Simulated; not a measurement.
A free-standing layer: B (flat honeycomb layer)

A guessed layer is relaxed in its plane on PAW files, symmetry kept. The start:

```yaml
crystal:
  lattice:
    - [2.79345, 0.00000, 0.00000]
    - [-1.39673, 2.41920, 0.00000]
    - [0.00000, 0.00000, 22.00000]
  atoms:
    - { symbol: B, position: [0.33333, 0.66667, 0.50000] }
    - { symbol: B, position: [0.66667, 0.33333, 0.50000] }
```

Level of theory: DFT with PBE, scalar-relativistic, in the program; a Γ-centred 15×15×1 k mesh, Fermi–Dirac smearing of 0.05 eV, no spin polarisation. LAPW: all electrons, basis error target 1 meV/atom; PAW: frozen-core files, cutoff 420 eV.

The relaxation takes a 15×15×1 mesh and no images along the normal. Single points take 16 Å of vacuum and a dipole correction. Whether the layer is stable against distortions or other structures wasn't tested.

What geometry does it relax to?

a = 2.918 Å, flat, shortest distance 1.685 Å. LAPW, relaxing on from there, ends at a = 2.918 Å. The cell:
```
B
1.0
     2.91820    0.00000    0.00000
    -1.45910    2.52723    0.00000
     0.00000    0.00000   16.00000
B
2
Direct
  0.33333 0.66667 0.50000
  0.66667 0.33333 0.50000
```

What are its gap and its levels against the vacuum?

LAPW: no gap, work function 5.55 eV. PAW: no gap, work function 5.55 eV.

How does its energy compare with the elements (B alpha-B12)?

It lies at +1.278 eV/atom by LAPW and +1.276 eV/atom by PAW.

A field of 0.5 V/Å is applied along the normal, atoms held. What follows?

LAPW finds an induced dipole of 0.0509 e·Å a cell (PAW 0.0510), that is 2.50 Å for 4πα over the area, against 0.00 Å between the outer atoms; the gap is zero (PAW zero).

Both vectors of the plane are scaled by 1.06, heights and fractions held. What does LAPW give?

The energy rises by 115.1 meV/atom, the mean stress in the plane is -7.2 N/m (positive in compression), and the sheet is: no gap, work function 5.55 eV. Read as harmonic, ΔE/(A·ε²) = C11 + C12 ≈ 140 N/m with the atoms clamped, a rough figure, since a strain of this size isn't harmonic.

Both vectors of the plane are scaled by 0.97, heights and fractions held. What does LAPW give?

The energy rises by 36.9 meV/atom, the mean stress in the plane is 5.6 N/m (positive in compression), and the sheet is: no gap, work function 5.60 eV. Read as harmonic, ΔE/(A·ε²) = C11 + C12 ≈ 180 N/m with the atoms clamped, a rough figure, since a strain of this size isn't harmonic.

Run times: 10 timed runs behind this (inputs of 2 atoms) took 5.3 to 22 s of wall time each (median 16 s), on one thread of Arm Neoverse V2. Launch command: `dft run input.yaml --threads 1 --pin off --max-ram 3584MiB --backend cpu --events-out ev --progress --plain --runs-dir out`. The hosts were shared, and the program was a development build.
